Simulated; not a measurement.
# GdRh (CsCl type): zero-pressure volume and bulk modulus with PBE + D3(BJ)-ATM

The task here is to estimate one member of a computed series from the others.

Computed with an electronic-structure code (DFT PBE + D3(BJ)-ATM with U = 6 eV on Gd 4f, scalar-relativistic, plane waves, PAW, unless a step's input says otherwise).

1 further run of the same task is left out (set aside as unsound or not needed).

## The system as given

Symmetry: Pm-3m, No. 221, cubic system. The conventional cell has a = 3.435 Å, b = 3.435 Å, c = 3.435 Å, α = 90.00°, β = 90.00°, γ = 90.00°. Around Gd (site symmetry m-3m) lie 8 Rh at 2.97 Å. Rh (site symmetry m-3m) has 8 Gd at 2.97 Å as nearest neighbours.

Coordinates:

```
CELL_PARAMETERS angstrom
3.43500 0.00000 0.00000
0.00000 3.43500 0.00000
0.00000 0.00000 3.43500
ATOMIC_POSITIONS crystal
Gd 0.00000 0.00000 0.00000
Rh 0.50000 0.50000 0.50000
```

At PBE+U (U_eff = 6 eV on Gd 4f), an earlier run found 3.79 GPa for this cell of 20.265 Å³/atom (8×8×8 mesh), a metal on this mesh, moments in the atoms' spheres Gd 7.09 μB. The cell is compressed at this level.

The first run:

Contents of input.yaml:

```yaml
crystal:
  lattice:
    - [3.4350017551, 0.0, 0.0]
    - [0.0, 3.4350017551, 0.0]
    - [0.0, 0.0, 3.4350017551]
  atoms:
    - { symbol: Gd, position: [0.0, 0.0, 0.0], spin: 7.8 }
    - { symbol: Rh, position: [0.5, 0.5, 0.5] }
basis:
  ecutwfc: 420
  ecutrho_ratio: 4
kpoints:
  mp_grid: { grid: [8, 8, 8] }
hamiltonian:
  xc: pbe
  dispersion: d3bjatm
  hubbard: { sites: [{ species: Gd, l: f, u_eff: 6.0 }] }
scf:
  occupations: { method: gaussian, width: 0.05 }
  lower_state_search: "off"
output:
  forces: true
  stress: true
  eigenvalues: true
  populations: true
  hubbard: { sites: [{ species: Gd, l: f }] }
magnetization:
  spin_polarized: true
checkpoint:
  read: start.run
  write: ck
  compress: false
  write_wavefunctions: false
  write_every: 100000
```

start.run holds the state of a PBE+U run on this cell.

Launch:

```console
> dft run input.yaml --threads 4 --pin off --max-ram 6144MiB --backend cpu --events-out ev --progress --plain --runs-dir out
```

Among the steps run: At the given cell; Stepping to 20.346 Å³/atom; Stepping to 20.283 Å³/atom; Volume × 0.98 of the new zero; Volume × 1.02 of the new zero; Volume × 0.96 of the new zero; Volume × 1.04 of the new zero.

One of the session's tables, all rows but one given; the rest of the session is left out.

It belongs to the step «Energy and pressure against volume». 

```
volume (Å³/atom)  energy (meV/atom)  pressure (GPa)
          19.472              12.32            5.07
          19.877               2.95            2.40
          20.283               0.00            0.00
          20.689                  ?               ?
          21.094              10.78           -4.08
```

Estimate the missing values for volume (Å³/atom) = 20.689.

Worked estimate for «energy (meV/atom)». A straight line through the neighbours (20.283, 0.00) and (21.094, 10.78) gives 0.00 + (10.78 − 0.00) × (20.689 − 20.283) / (21.094 − 20.283) = 5.40; a parabola fitted to 3 rows on both sides gives 2.62.

**Answer.** energy (meV/atom): 2.82; pressure (GPa): -2.15. In «energy (meV/atom)» the line misses by +2.58 and the parabola by -0.20.

To keep in mind: Warnings in the runs' records: filled band counts differ across k points, stability check not made.

Cost: 8 of the runs behind this (inputs of 2 atoms) needed 1.6 to 3.3 s of wall time each (median 2.8 s), on 4 threads of Arm Neoverse V1. For example: PBE+U single point, 2.1 s. The hosts were shared with other jobs. The program was a development build.
